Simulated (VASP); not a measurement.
Crystal: PtBr2.

```
Pt Br
1.0
     3.47538   -2.13048    0.00000
     3.47538    2.13048    0.00000
    -0.00342    0.00000    4.90102
Pt Br
1 2
Direct
  0.00000 0.00000 0.00000
  0.68790 0.68790 0.28890
  0.31210 0.31210 0.71110
```

The cell comes from a database or a generator and needn't be the stable form of this composition.

Base run:

```yaml
Program: VASP 6.6.1
Functional: PBEsol
Potentials_or_basis: VASP PAW PBE potentials, release 64 (Pt, Br)
Cutoff: 520 eV
k_mesh: 5 × 5 × 4
Occupations: gaussian, width 0.05 eV
Spin: collinear spin, ferromagnetic start
Starting_moments: "[0.5, 0.0, 0.0] μB"
Hubbard_terms: Pt d U = 4 eV
```

Its results: pressure -6.5 GPa; site moments Pt +0.44; Br -0.02 μB; largest force 1.288 eV/Å.

Task: The run is repeated on the same cell with these changes: further incar settings from ALGO = Fast; EDIFF = 1e-06 to ALGO = Normal; EDIFF = 1e-06; NBANDS = 23; fixed moment from none to 4 μB. What comes out?

Result: Pressure 8.2 GPa; site moments Pt +2.08; Br +0.68 μB; largest force 0.533 eV/Å.

Caveats: the PAW data sets were made with another functional, which shifts forces and pressure a little; the moment is held away from its start (some runs); the total moment is fixed, so each spin has its own Fermi level (some runs).

Of two timed runs behind this (PBEsol+U single point; inputs of 3 atoms), the shorter took 75 s of wall time and the longer 3.1 min, on one MPI rank of AMD EPYC 9R45 (Zen 5). Launch command: `mpirun -np 1 vasp_std > vasp.out`. The hosts were shared with other jobs, which can slow a run.
